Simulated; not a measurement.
Level of theory: DFT PBE, scalar-relativistic, plane waves, PAW. Settings: cutoff 420 eV, Γ-centred meshes spaced at most about 0.3 Å⁻¹, and about 0.25 Å⁻¹ or finer for metals (2π included), Gaussian smearing. No spin polarisation.

All energies are static (0 K, no zero-point motion).

Question: Which of these relaxed structures of BP4 is the lowest in energy?
1.

```
B P
1.0
     3.18971    0.00000    0.00000
    -1.59485    2.76237    0.00000
     0.00000    0.00000    7.78289
B P
1 4
Cartesian
  0.0000 0.0000 0.0000
  0.0000 1.8416 6.6649
  0.0000 1.8416 3.2098
  1.5949 0.9208 1.1180
  1.5949 0.9208 4.5731
```

2.

```
B P
1.0
    -2.45778    2.45778    3.23592
     2.45778   -2.45778    3.23592
     2.45778    2.45778   -3.23592
B P
1 4
Direct
  0.00000 0.00000 0.00000
  0.28254 0.28254 0.00000
  0.71746 0.71746 0.00000
  0.75000 0.25000 0.50000
  0.25000 0.75000 0.50000
```

Answer: 1. The other, cell 2, lies 185 meV/atom higher. Forms: cell 1 P-3m1; cell 2 I4/mmm. Counting P atoms around B (those within 1.25 times the shortest such distance or 1.15 times the sum of covalent radii, 1.27 where that leaves under three): cell 1 has B 6; cell 2 has B 2. Cell 1 holds P–P nets (shortest 2.29 Å); in cell 2 the shortest P–P distance is 2.47 Å, near bonding range too. Both come from invented guesses. The lowest form computed isn't among them: it has space group P-6m2 (No. 187), 19.2 Å³/atom and lies 21 meV/atom below the best shown. Even the lowest of the cells shown lies +0.43 eV/atom against the elements.

Weakly bound directions are ill-defined at this level, which has no dispersion term (P-3m1), and this can change margins and order among such cells. In P-3m1, I4/mmm an odd number of electrons in the primitive cell allows no gap without spin; a larger cell or a magnetic state could open one. Cells relaxed within their symmetry can be saddle points. Some structure types and database cells were kept out of the candidates from the start, so a known form may be missing.
